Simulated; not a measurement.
Level of theory: DFT PBE, scalar-relativistic, plane waves, PAW. All cells share a 420 eV cutoff and Γ-centred k meshes spaced about 0.3 Å⁻¹ or finer (0.25 for metals, 2π included). No spin polarisation in the final relaxations.

Each of these unrelaxed guesses is relaxed in cell and atoms within its symmetry. A guess keeps its type if space group and coordination stay and the shape of the cell changes little (axis ratios within about 15 %, angles within 6°); the volume may change.

1. MgGe5N

```
Mg Ge N
1.0
     5.04069    0.00000    0.00000
    -2.52034    4.36536    0.00000
     0.00000    0.00000    6.50382
Mg Ge N
1 5 1
Direct
  0.00000 0.00000 0.50000
  0.68047 0.00000 0.00000
  0.00000 0.68047 0.00000
  0.31953 0.31953 0.00000
  0.33333 0.66667 0.30935
  0.66667 0.33333 0.69065
  0.00000 0.00000 0.00000
```

2. Hf4N

```
Hf N
1.0
     4.95000    0.00000    0.00000
     0.00000    3.14000    0.00000
     0.00000    0.00000    5.44000
Hf N
4 1
Direct
  0.25000 0.50000 0.83333
  0.75000 0.50000 0.16667
  0.75000 0.00000 0.66667
  0.25000 0.00000 0.33333
  0.00000 0.00000 0.00000
```

3. Sn4C

```
Sn C
1.0
     3.42638    0.00000    0.00000
    -1.71319    2.96733    0.00000
     0.00000    0.00000   11.01746
Sn C
4 1
Direct
  0.33333 0.66667 0.86586
  0.33333 0.66667 0.37680
  0.66667 0.33333 0.13414
  0.66667 0.33333 0.62320
  0.00000 0.00000 0.00000
```

4. Cd5O2

```
Cd O
1.0
     2.27987    1.31629    7.37773
    -2.27987    1.31629    7.37773
     0.00000   -2.63257    7.37773
Cd O
5 2
Direct
  0.62298 0.62298 0.62298
  0.12652 0.12652 0.12652
  0.37702 0.37702 0.37702
  0.87348 0.87348 0.87348
  0.00000 0.00000 0.00000
  0.24840 0.24840 0.24840
  0.75160 0.75160 0.75160
```

5. Mo3H

```
H Mo
1.0
    -1.62355    1.62355    5.01916
     1.62355   -1.62355    5.01916
     1.62355    1.62355   -5.01916
H Mo
1 3
Direct
  0.25000 0.75000 0.50000
  0.66000 0.66000 0.00000
  0.34000 0.34000 0.00000
  0.00000 0.00000 0.00000
```

Question: Which guesses survive the relaxation?

Answer: Guesses 2, 3 and 5 keep their type.

| guess | kept | start group | end group | V start (Å³/atom) | V end | b/a and c/a, end over start | nearest neighbours start | nearest neighbours end |
| --- | --- | --- | --- | --- | --- | --- | --- | --- |
| 1 | no | P321 | P-62m | 20.4 | 17.7 | - | Ge 1/3, Mg 14, N 3 | Ge 1/6, Mg 2, N 5 |
| 2 | yes | P2/m | P2/m | 16.9 | 18.7 | 0.99, 0.99 | Hf 1/2, N 6 | Hf 1/2, N 6 |
| 3 | yes | P-3m1 | P-3m1 | 22.4 | 22.8 | 1.00, 0.98 | C 6, Sn 3/12 | C 6, Sn 3/12 |
| 4 | no | R-3m | R-3m | 19.0 | 20.7 | 1.00, 1.89 | Cd 5/7/8, O 8 | Cd 4/6/9, O 4 |
| 5 | yes | I-4m2 | I-4m2 | 13.2 | 12.6 | 1.00, 0.97 | H 4, Mo 2/12 | H 4, Mo 2/12 |

Neighbours count within 15 % of an atom's shortest distance; end groups are read at 0.02 Å (0.05 Å in metals).

These runs have no spin–orbit coupling, which can matter for Hf. With atoms moved at random, Hf4N P2/m came back. Without a clear test, and held by symmetry: MgGe5N P-62m, Sn4C P-3m1, Cd5O2 R-3m and Mo3H I-4m2.

In counts of neighbours, a slash parts the counts of unlike sites.

Cost: 10 of the runs behind this (inputs of 4 to 7 atoms; 1 unconverged or failed) lasted 11 s to 3.5 min of wall time each (median 89 s), on one thread of various AMD EPYC, Arm Neoverse and Intel Xeon processors. Launch command: `dft run input.yaml --threads 1 --pin off --max-ram 2560MiB --backend cpu --events-out ev --progress --plain --runs-dir out`. The hosts were shared with other jobs. The program was a development build.
